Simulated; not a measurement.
In₄As₃N as one 8-atom ordering (Cm) on the zincblende lattice, relaxed with r2SCAN. Around N lie 4 In at 2.18–2.34 Å; around As lie 4 In at 2.62–2.73 Å; around As lie 4 In at 2.57–2.66 Å; around As lie 4 In at 2.58–2.62 Å; around In lie 2 N at 2.34 Å and 2 As at 2.62–2.73 Å; around In lie 1 N at 2.21 Å and 3 As at 2.65–2.66 Å; around In lie 1 N at 2.18 Å and 3 As at 2.59–2.62 Å; around In lie 4 As at 2.57–2.62 Å.

Space group Cm (No. 8). a = 13.668 Å, b = 4.119 Å, c = 7.146 Å, α = 90.00°, β = 100.65°, γ = 90.00°

| atom | site | symmetry | x | y | z |
| --- | --- | --- | --- | --- | --- |
| N | 2a | m | 0.0028 | 0.0000 | 0.0005 |
| As | 2a | m | 0.4990 | 0.0000 | 0.4982 |
| As | 2a | m | 0.2532 | 0.0000 | 0.7666 |
| As | 2a | m | 0.2448 | 0.5000 | 0.2298 |
| In | 2a | m | 0.0497 | 0.5000 | 0.1459 |
| In | 2a | m | 0.0559 | 0.0000 | 0.7262 |
| In | 2a | m | 0.3408 | 0.5000 | 0.9448 |
| In | 2a | m | 0.3038 | 0.0000 | 0.4381 |

The questions ask for values computed with an electronic-structure code on this geometry. (Calculated; non-magnetic; the phase may be known or hypothetical.)

Given (6×6×4 mesh): With r2SCAN the gap is 0.03 eV and direct, at Y₂–Γ (0.67 of the way from Y₂). (This is within a few times the smearing of 0.02 eV, so the filling near the edges can be smeared.)

(1) Estimate the gap with PBE on 6×6×4.

(2) What does PBE+SOC give for the gap (6×6×4 mesh)?

(3) How does the gap change from r2SCAN to HSE06 (4×4×2)?

Results:

(1) With PBE the bands overlap by 0.06 eV (counted from 1, band 51 peaks at Y₂–Γ (0.60 of the way from Y₂) and band 52 bottoms out at Y₂): no gap.

(2) With PBE+SOC the bands overlap by 0.08 eV (counted from 1, band 102 peaks at Y₂–Γ (0.60 of the way from Y₂) and band 103 bottoms out at Y₂): no gap. Spin-orbit coupling itself accounts for -0.01 eV.

(3) HSE06 gives an indirect gap of 0.09 eV, from Y₂–Γ (0.60 of the way from Y₂) to Γ; the least direct gap is 0.20 eV at Γ. The gap differs by +0.06 eV from r2SCAN's.

Only the levels marked +SOC include spin-orbit coupling.

Where an edge lies off the special points, it is a point of the mesh or the k point where a search put PBE's edge or least direct gap, reused for the other functionals, whose own edges may lie a little apart; PBE's own value is read along its path and can be a few hundredths of an eV high.

Gaps or overlaps of about a tenth of an eV are at the limit of these meshes: between the points read a gap can be smaller or closed.

The meshes of the hybrids are coarse, so their gaps aren't converged to the digits shown.

Time and hardware: 6 timed runs behind this (inputs of 8 atoms) took 25 s to 3.5 min of wall time each (median 2 min), on 4 threads of Arm Neoverse V2. For example: PBE band structure, 25 s; r2SCAN single point, 32 s; PBE relaxation, 1.7 min; r2SCAN relaxation, 2.4 min; HSE06 single point, 3.5 min. Launch command: `dft run input.yaml --threads 4 --pin off --max-ram 6451MiB --backend cpu --events-out ev --progress --plain --runs-dir out`. The times give a sense of scale, and aren't a controlled comparison. The hosts were shared, and the program was a development build.
